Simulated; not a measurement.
Structure relaxation of AgB₂

Computed with DFT PBE, scalar-relativistic, plane waves, PAW. Cutoff 420 eV, Γ-centred k mesh, Gaussian smearing, no spin polarisation in the final step.

The start puts AgB₂ on the sites of a reported MgGa2 cell (P6_3/mmc, No. 194), with Ag in place of Mg, B in place of Ga, at a guessed volume.

```yaml
crystal:
  lattice:
    - [3.33317, 0.00000, 0.00000]
    - [-1.66659, 2.88661, 0.00000]
    - [0.00000, 0.00000, 5.35855]
  atoms:
    - { symbol: Ag, position: [0.00000, 0.00000, 0.25000] }
    - { symbol: Ag, position: [0.00000, 0.00000, 0.75000] }
    - { symbol: B, position: [0.33333, 0.66667, 0.45000] }
    - { symbol: B, position: [0.66667, 0.33333, 0.95000] }
    - { symbol: B, position: [0.33333, 0.66667, 0.05000] }
    - { symbol: B, position: [0.66667, 0.33333, 0.55000] }
```

Cell and atoms relax at zero pressure; the relaxation can't lower the symmetry of the start. After a coarse first stage the cell is made exact in the group found at 0.06 Å.

The zero of energy is the elements' standard structures at the same level; no fitted shifts are applied.

Task: Describe the relaxed structure.

Result: It ends in P6/mmm (No. 191). The result has the AlB2 structure. Conventional cell: a = 3.021 Å, c = 4.063 Å. Around Ag lie 12 B at 2.68 Å and 6 Ag at 3.02 Å; B has 3 B at 1.74 Å.

```cif
data_structure
_symmetry_space_group_name_H-M 'P6/mmm'
_symmetry_Int_Tables_number 191
_cell_length_a 3.0213
_cell_length_b 3.0213
_cell_length_c 4.0627
_cell_angle_alpha 90.000
_cell_angle_beta 90.000
_cell_angle_gamma 120.000
_cell_volume 32.12
loop_
_atom_site_label
_atom_site_type_symbol
_atom_site_symmetry_multiplicity
_atom_site_Wyckoff_symbol
_atom_site_fract_x
_atom_site_fract_y
_atom_site_fract_z
_atom_site_occupancy
Ag1 Ag 1 b 0.00000 0.00000 0.50000 1
B1 B 2 c 0.33333 0.66667 0.00000 1
```

Task: What are its volume, energy, density and gap?

Result: The volume per atom is 10.71 Å³, the density is 6.69 g/cm³ and the energy over the elements is 0.52 eV/atom. The gap on the 18×18×12 mesh is 0 eV (a metal).

The final run used a 18×18×12 mesh on its 3-atom cell and 0.10 eV smearing. For metals, differences of a few meV/atom aren't resolved. Symmetry constrained the relaxation, so the result can be a saddle point.

Cost: 3 runs of about 0.74 core-minutes in all, on Intel Xeon Platinum 8581C (Emerald Rapids) (shared hosts).